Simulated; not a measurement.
Input, command and steps of a relaxation.

```yaml
crystal:
  lattice:
    - [3.0831215122, 1.7800410351, 7.128655681]
    - [-3.0831215122, 1.7800410351, 7.128655681]
    - [0.0, -3.56008207, 7.128655681]
  atoms:
    - { symbol: Ca, position: [0.512, 0.988, 0.25] }
    - { symbol: Ca, position: [0.25, 0.512, 0.988] }
    - { symbol: Ca, position: [0.988, 0.25, 0.512] }
    - { symbol: Ca, position: [0.488, 0.012, 0.75] }
    - { symbol: Ca, position: [0.75, 0.488, 0.012] }
    - { symbol: Ca, position: [0.012, 0.75, 0.488] }
    - { symbol: Pb, position: [0.0, 0.0, 0.0] }
    - { symbol: Pb, position: [0.5, 0.5, 0.5] }
    - { symbol: O, position: [0.25, 0.25, 0.25] }
    - { symbol: O, position: [0.75, 0.75, 0.75] }
basis:
  ecutwfc: 420
kpoints:
  mp_grid: { grid: [3, 3, 3] }
hamiltonian:
  xc: pbe
scf:
  occupations: { method: gaussian, width: 0.1 }
  lower_state_search: "off"
output:
  forces: true
  stress: true
  eigenvalues: true
relax:
  adjacent_minimum: "off"
  f_tol: 0.04
  max_steps: 70
  cell: { stress_tol: 0.4 }
```

```bash
dft run input.yaml --threads 1 --pin off --max-ram 2560MiB --backend cpu --events-out ev --progress --plain --runs-dir out
```

Method: DFT PBE, scalar-relativistic, plane waves, PAW.

Of 9 frames 9 are shown, positions in Å and forces in eV/Å; the SCF threshold varies from step to step. Steps run on the plane waves of an earlier cell, with a Pulay correction in the pressure. The basis is chosen afresh for the last frame, the zero of the energies, and at times for earlier ones too; energy and pressure can step there, also at an unchanged geometry. Here that happened at step 7 (-36 meV/atom, 1.3 GPa); frames between the last choice of the basis and such a step carry an error that grows, as the cell changes, to that size.

```xyz
10
Lattice="3.0831 1.7800 7.1287 -3.0831 1.7800 7.1287 0.0000 -3.5601 7.1287" Properties=species:S:1:pos:R:3:forces:R:3 pbc="T T T" step=1 free_energy_over_end_meV_per_atom=2119.99 pressure_GPa=49.98
Ca   -1.4676    1.7800   12.4751   17.3255    0.0000    0.0000
Ca   -0.8078   -2.1610   12.4751   -8.6628   15.0043    0.0000
Ca    2.2753    0.3809   12.4751   -8.6628  -15.0043    0.0000
Ca    1.4676   -1.7800    8.9108  -17.3255    0.0000    0.0000
Ca    0.8078    2.1610    8.9108    8.6628  -15.0043    0.0000
Ca   -2.2753   -0.3809    8.9108    8.6628   15.0043    0.0000
Pb    0.0000    0.0000    0.0000    0.0000    0.0000    0.0000
Pb    0.0000    0.0000   10.6930    0.0000    0.0000    0.0000
O     0.0000    0.0000    5.3465    0.0000    0.0000    0.0000
O     0.0000    0.0000   16.0395    0.0000    0.0000    0.0000
10
Lattice="3.2328 1.8665 7.4068 -3.2328 1.8665 7.4068 0.0000 -3.7329 7.4068" Properties=species:S:1:pos:R:3:forces:R:3 pbc="T T T" step=2 free_energy_over_end_meV_per_atom=617.47 pressure_GPa=20.87
Ca   -1.4225    1.8665   12.9619    6.3648    0.0000    0.0000
Ca   -0.9052   -2.1651   12.9619   -3.1824    5.5121    0.0000
Ca    2.3276    0.2986   12.9619   -3.1824   -5.5121    0.0000
Ca    1.4225   -1.8665    9.2585   -6.3648    0.0000    0.0000
Ca    0.9052    2.1651    9.2585    3.1824   -5.5121    0.0000
Ca   -2.3276   -0.2986    9.2585    3.1824    5.5121    0.0000
Pb    0.0000    0.0000    0.0000    0.0000    0.0000    0.0000
Pb    0.0000    0.0000   11.1102    0.0000    0.0000    0.0000
O     0.0000    0.0000    5.5551    0.0000    0.0000    0.0000
O     0.0000    0.0000   16.6654    0.0000    0.0000    0.0000
10
Lattice="3.3828 1.9530 7.6584 -3.3828 1.9530 7.6584 0.0000 -3.9061 7.6584" Properties=species:S:1:pos:R:3:forces:R:3 pbc="T T T" step=3 free_energy_over_end_meV_per_atom=185.15 pressure_GPa=8.03
Ca   -1.4470    1.9530   13.4021    2.7955    0.0000    0.0000
Ca   -0.9679   -2.2296   13.4021   -1.3978    2.4210    0.0000
Ca    2.4149    0.2766   13.4021   -1.3978   -2.4210    0.0000
Ca    1.4470   -1.9530    9.5730   -2.7955    0.0000    0.0000
Ca    0.9679    2.2296    9.5730    1.3978   -2.4210    0.0000
Ca   -2.4149   -0.2766    9.5730    1.3978    2.4210    0.0000
Pb    0.0000    0.0000    0.0000    0.0000    0.0000    0.0000
Pb    0.0000    0.0000   11.4876    0.0000    0.0000    0.0000
O     0.0000    0.0000    5.7438    0.0000    0.0000    0.0000
O     0.0000    0.0000   17.2313    0.0000    0.0000    0.0000
10
Lattice="3.4488 1.9912 7.9047 -3.4488 1.9912 7.9047 0.0000 -3.9824 7.9047" Properties=species:S:1:pos:R:3:forces:R:3 pbc="T T T" step=4 free_energy_over_end_meV_per_atom=57.72 pressure_GPa=2.15
Ca   -1.4070    1.9912   13.8332    0.7696    0.0000    0.0000
Ca   -1.0209   -2.2141   13.8332   -0.3848    0.6665    0.0000
Ca    2.4279    0.2229   13.8332   -0.3848   -0.6665    0.0000
Ca    1.4070   -1.9912    9.8809   -0.7696    0.0000    0.0000
Ca    1.0209    2.2141    9.8809    0.3848   -0.6665    0.0000
Ca   -2.4279   -0.2229    9.8809    0.3848    0.6665    0.0000
Pb    0.0000    0.0000    0.0000    0.0000    0.0000    0.0000
Pb    0.0000    0.0000   11.8571    0.0000    0.0000    0.0000
O     0.0000    0.0000    5.9285    0.0000    0.0000    0.0000
O     0.0000    0.0000   17.7856    0.0000    0.0000    0.0000
10
Lattice="3.5302 2.0381 7.8605 -3.5302 2.0381 7.8605 0.0000 -4.0763 7.8605" Properties=species:S:1:pos:R:3:forces:R:3 pbc="T T T" step=5 free_energy_over_end_meV_per_atom=43.56 pressure_GPa=-0.80
Ca   -1.4130    2.0381   13.7559   -0.1158    0.0000    0.0000
Ca   -1.0586   -2.2428   13.7559    0.0579   -0.1003    0.0000
Ca    2.4716    0.2046   13.7559    0.0579    0.1003    0.0000
Ca    1.4130   -2.0381    9.8256    0.1158    0.0000    0.0000
Ca    1.0586    2.2428    9.8256   -0.0579    0.1003    0.0000
Ca   -2.4716   -0.2046    9.8256   -0.0579   -0.1003    0.0000
Pb    0.0000    0.0000    0.0000    0.0000    0.0000    0.0000
Pb    0.0000    0.0000   11.7907    0.0000    0.0000    0.0000
O     0.0000    0.0000    5.8954    0.0000    0.0000    0.0000
O     0.0000    0.0000   17.6861    0.0000    0.0000    0.0000
10
Lattice="3.5057 2.0240 7.8282 -3.5057 2.0240 7.8282 0.0000 -4.0480 7.8282" Properties=species:S:1:pos:R:3:forces:R:3 pbc="T T T" step=6 free_energy_over_end_meV_per_atom=41.88 pressure_GPa=0.04
Ca   -1.4016    2.0240   13.6994   -0.0201    0.0000    0.0000
Ca   -1.0520   -2.2258   13.6994    0.0100   -0.0174    0.0000
Ca    2.4537    0.2018   13.6994    0.0100    0.0174    0.0000
Ca    1.4016   -2.0240    9.7853    0.0201    0.0000    0.0000
Ca    1.0520    2.2258    9.7853   -0.0100    0.0174    0.0000
Ca   -2.4537   -0.2018    9.7853   -0.0100   -0.0174    0.0000
Pb    0.0000    0.0000    0.0000    0.0000    0.0000    0.0000
Pb    0.0000    0.0000   11.7424    0.0000    0.0000    0.0000
O     0.0000    0.0000    5.8712    0.0000    0.0000    0.0000
O     0.0000    0.0000   17.6135    0.0000    0.0000    0.0000
10
Lattice="3.5057 2.0240 7.8282 -3.5057 2.0240 7.8282 0.0000 -4.0480 7.8282" Properties=species:S:1:pos:R:3:forces:R:3 pbc="T T T" step=7 free_energy_over_end_meV_per_atom=6.29 pressure_GPa=1.34
Ca   -1.4016    2.0240   13.6994   -0.0299    0.0000    0.0000
Ca   -1.0520   -2.2258   13.6994    0.0149   -0.0259    0.0000
Ca    2.4537    0.2018   13.6994    0.0149    0.0259    0.0000
Ca    1.4016   -2.0240    9.7853    0.0299    0.0000    0.0000
Ca    1.0520    2.2258    9.7853   -0.0149    0.0259    0.0000
Ca   -2.4537   -0.2018    9.7853   -0.0149   -0.0259    0.0000
Pb    0.0000    0.0000    0.0000    0.0000    0.0000    0.0000
Pb    0.0000    0.0000   11.7424    0.0000    0.0000    0.0000
O     0.0000    0.0000    5.8712    0.0000    0.0000    0.0000
O     0.0000    0.0000   17.6135    0.0000    0.0000    0.0000
10
Lattice="3.5539 2.0519 7.8684 -3.5539 2.0519 7.8684 0.0000 -4.1037 7.8684" Properties=species:S:1:pos:R:3:forces:R:3 pbc="T T T" step=8 free_energy_over_end_meV_per_atom=0.64 pressure_GPa=0.34
Ca   -1.4403    2.0519   13.7698   -0.0182    0.0000    0.0000
Ca   -1.0568   -2.2733   13.7698    0.0091   -0.0158    0.0000
Ca    2.4971    0.2214   13.7698    0.0091    0.0158    0.0000
Ca    1.4403   -2.0519    9.8355    0.0182    0.0000    0.0000
Ca    1.0568    2.2733    9.8355   -0.0091    0.0158    0.0000
Ca   -2.4971   -0.2214    9.8355   -0.0091   -0.0158    0.0000
Pb    0.0000    0.0000    0.0000    0.0000    0.0000    0.0000
Pb    0.0000    0.0000   11.8026    0.0000    0.0000    0.0000
O     0.0000    0.0000    5.9013    0.0000    0.0000    0.0000
O     0.0000    0.0000   17.7040    0.0000    0.0000    0.0000
10
Lattice="3.5539 2.0519 7.8684 -3.5539 2.0519 7.8684 0.0000 -4.1037 7.8684" Properties=species:S:1:pos:R:3:forces:R:3 pbc="T T T" step=9 free_energy_over_end_meV_per_atom=0.00 pressure_GPa=0.35
Ca   -1.4403    2.0519   13.7698   -0.0180    0.0000    0.0000
Ca   -1.0568   -2.2733   13.7698    0.0090   -0.0155    0.0000
Ca    2.4971    0.2214   13.7698    0.0090    0.0155    0.0000
Ca    1.4403   -2.0519    9.8355    0.0180    0.0000    0.0000
Ca    1.0568    2.2733    9.8355   -0.0090    0.0155    0.0000
Ca   -2.4971   -0.2214    9.8355   -0.0090   -0.0155    0.0000
Pb    0.0000    0.0000    0.0000    0.0000    0.0000    0.0000
Pb    0.0000    0.0000   11.8026    0.0000    0.0000    0.0000
O     0.0000    0.0000    5.9013    0.0000    0.0000    0.0000
O     0.0000    0.0000   17.7040    0.0000    0.0000    0.0000
```

The start puts this composition into another compound's structure type, which needn't suit it. The cell swells from 23.5 to 34.4 Å³ an atom, so the end can be far from any stable crystal. At the end the space group is R-3c (tolerance 0.05 Å).

It took 73 s on 1 thread of Arm Neoverse V1, with other jobs on the host, peak memory 0.62 GiB.

The k mesh is coarse. Spin–orbit coupling is left out, which can shift energies with elements as heavy as these.